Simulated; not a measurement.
The calculation used DFT PBE, scalar-relativistic, plane waves, PAW. All cells share a 420 eV cutoff and Γ-centred k meshes spaced about 0.3 Å⁻¹ or finer (0.25 for metals, 2π included). No spin polarisation.

All energies are static (0 K, no zero-point motion).

Compare these two cells of BaGaSiCl, each relaxed at this level.

A.

```
CELL_PARAMETERS angstrom
4.76259 0.00000 0.00000
0.00000 4.76259 0.00000
0.00000 0.00000 9.51231
ATOMIC_POSITIONS crystal
Ba 0.00000 0.50000 0.70537
Ba 0.50000 0.00000 0.29463
Ga 0.00000 0.50000 0.11336
Ga 0.50000 0.00000 0.88663
Si 0.00000 0.00000 0.00000
Si 0.50000 0.50000 0.00000
Cl 0.00000 0.00000 0.50000
Cl 0.50000 0.50000 0.50000
```

B.

```
CELL_PARAMETERS angstrom
4.31414 0.00000 0.00000
-2.15707 3.73615 0.00000
0.00000 0.00000 8.06406
ATOMIC_POSITIONS crystal
Ba 0.33333 0.66667 0.11687
Ga 0.00000 0.00000 0.45802
Si 0.66667 0.33333 0.41638
Cl 0.00000 0.00000 0.90732
```

Task: Which would you expect to be lower, and how large is the difference?

Result: A is lower, by 80 meV/atom. A has space group P4/nmm (No. 129), 27.0 Å³/atom and no gap on its mesh; B has space group P3m1 (No. 156), 32.5 Å³/atom and a gap of 0.54 eV. Counting Ba, Ga or Si atoms around Cl (for each partner element, those within 1.25 times its shortest distance or 1.15 times the sum of covalent radii, where it is the nearest in units of that sum or under 1.3), A has Cl 4 and B has Cl 3. In A, around Ba lie 4 Cl at 3.08 Å, 4 Si at 3.68 Å and 5 Ga at 3.78–3.88 Å; around Ga lie 4 Si at 2.61 Å and 5 Ba at 3.78–3.88 Å; around Si lie 4 Ga at 2.61 Å, 4 Si at 3.37 Å and 4 Ba at 3.68 Å; Cl has 4 Ba at 3.08 Å and 4 Cl at 3.37 Å. In B, Ba is surrounded by 3 Cl at 3.01 Å, 3 Si at 3.47 Å and 3 Ga at 3.71 Å; around Ga lie 3 Si at 2.51 Å, 1 Cl at 3.62 Å and 3 Ba at 3.71 Å; Si has 3 Ga at 2.51 Å and 3 Ba at 3.47 Å; around Cl lie 3 Ba at 3.01 Å. Both come from trial cells of a structure search, whose lowest cell (P4/nmm, 25.7 Å³/atom) lies 36 meV/atom below the lower of the two.

No dispersion correction is applied, so the spacing and binding between layers, chains or molecules are poorly described (P3m1), and this can change margins and order among such cells. Kohn–Sham gaps at this level usually fall short of measured ones. Cells relaxed within their symmetry can be saddle points. Some structure types and database cells were kept out of the candidates from the start, so a known form may be missing.

Cost: 3 of the runs behind this (PBE cell relaxation; inputs of 4 to 8 atoms) took 2.3 to 16 min of wall time each, on one thread of Arm Neoverse N1. Launch command: `dft run input.yaml --threads 1 --pin off --max-ram 2560MiB --backend cpu --events-out ev --progress --plain --runs-dir out`. The hosts were shared, so the times are rough. The program was a development build.
